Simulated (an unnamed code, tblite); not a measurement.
## A script for ZnHg₃S₄ (GFN1-xTB)

These are simulated results from tblite 0.8.0, not measurements. The cell was built from a prototype and was relaxed with r2SCAN in plane waves (unnamed code). It may be hypothetical. All runs are without spin polarisation.

Space group I-42m (No. 121), tetragonal; conventional cell a = 5.792 Å, c = 11.547 Å, 24.21 Å³ an atom. Around Zn lie 4 S at 2.34 Å; around S lie 1 Zn at 2.34 Å and 3 Hg at 2.56–2.57 Å; around Hg lie 4 S at 2.56 Å; around Hg lie 4 S at 2.57 Å.

tblite solves periodic systems at the zone centre alone, so the script builds a cluster of 2×2×1 conventional cells (64 atoms), which folds in a coarse mesh of k points.

run.py reads:

```python
import json
from ase import Atoms
from ase.build import make_supercell
from ase.units import Bohr, GPa, Hartree
from tblite.interface import Calculator

atoms = Atoms(['Zn', 'S', 'Hg', 'S', 'Hg', 'S', 'Hg', 'S'],
              cell=[[-2.89578592, 2.89578592, 5.77372876], [2.89578592, -2.89578592, 5.77372876], [2.89578592, 2.89578592, -5.77372876]],
              scaled_positions=[[0.0, 0.0, 0.0], [0.350337, 0.350337, 0.465976808], [0.75, 0.25, 0.5], [0.115639808, 0.649663, 0.0], [0.5, 0.5, 0.0], [0.884360192, 0.884360192, 0.534023192], [0.25, 0.75, 0.5], [0.649663, 0.115639808, 0.0]],
              pbc=True)
cluster = make_supercell(atoms, [[0, 2, 2], [2, 0, 2], [1, 1, 0]])
calc = Calculator('GFN1-xTB', cluster.numbers, cluster.positions / Bohr, lattice=cluster.cell[:] / Bohr, periodic=cluster.pbc)
calc.set('temperature', 0.02 / Hartree)
calc.set('max-iter', 150)
res = calc.singlepoint()
levels = res.get('orbital-energies') * Hartree
nv = round(res.get('orbital-occupations').sum() / 2)
cells = len(cluster) // len(atoms)
out = {'energy_per_cell': res.get('energy') * Hartree / cells, 'homo': levels[nv - 1], 'lumo': levels[nv],
       'stress': (-res.get('virial') * Hartree / cluster.get_volume() / GPa).tolist(), 'charges': res.get('charges')[:len(atoms)].tolist(), 'electrons': 2 * nv / cells}
json.dump(out, open('results.json', 'w'))
for key, value in out.items():
    print(key, value)
```

Command: `python run.py`.

Output:

```
------------------------------------------------------------
  cycle        total energy    energy error   density error
------------------------------------------------------------
      1     -148.1779123946  -1.4782511E+02   6.7813713E-01
      2     -149.1205637208  -9.4265133E-01   3.0223019E-01
      3     -149.2035062024  -8.2942482E-02   1.4067284E-01
      4     -149.2492138181  -4.5707616E-02   1.7459255E-02
      5     -149.2496204894  -4.0667132E-04   8.9157551E-03
      6     -149.2496438648  -2.3375427E-05   2.4086068E-03
      7     -149.2496837546  -3.9889793E-05   3.2400287E-04
      8     -149.2496845818  -8.2718498E-07   1.2324656E-04
      9     -149.2496847080  -1.2618892E-07   1.0779190E-05
------------------------------------------------------------

energy_per_cell -507.66134807558404
homo -8.97711626569196
lumo -8.977116132376667
stress [[-0.49068165623179627, -1.183266804630251e-06, -8.108397742831114e-06], [-1.1832668047212283e-06, -0.4906816562318099, -8.108397750299632e-06], [-8.108397742915378e-06, -8.108397750322119e-06, -0.42459862669101456]]
charges [0.498305760063142, -0.3114158487673259, 0.24878430462092993, -0.3114024159095065, 0.24970818391377592, -0.31139374562300337, 0.2487843046209317, -0.31140241590949114]
electrons 32.0
```

The cycle table is in hartree for the whole cluster, and the lines after it are in eV (the energy for one cell). The printed stress is in GPa and positive in compression, and the pressure is its mean diagonal.

GFN1-xTB gives no gap at the points read. On the same cell, plane-wave PBE (unnamed code, 6×6×6 k points and the special points) gives a level spacing of 0.04 eV, too small to call a gap and r2SCAN a gap of 0.37 eV; on shared hosts these took about 41 and 92 core-seconds on the 8-atom cell. Spin-orbit coupling, left out in all these runs, can cut or reorder the gap by tenths of an eV, up to about 1 eV with Pb or Bi.

The same script was run on cells scaled at fixed shape and fractional coordinates:

```tsv
volume (Å³/atom)	energy (meV/atom)	pressure (GPa, positive in compression)	gap (eV)
21.30	55.0	7.38	0.00
22.76	9.9	2.83	0.00
24.21	0.0	-0.47	0.00
25.66	15.9	-2.92	0.00
27.11	51.1	-4.77	0.00
```

A Birch-Murnaghan fit puts the minimum at 23.97 Å³/atom, 1.0 % below the given cell, with a bulk modulus of 49.2 GPa at fixed shape.

xTB was fitted mostly to molecules, and a small cluster samples few k points, so gaps, pressures and kinks along a curve can be far from a solid's.

Spin-orbit coupling is left out; in compounds of Pb, Bi, Tl or Hg it can lower a gap by up to about 1 eV, split its edges or invert the bands.
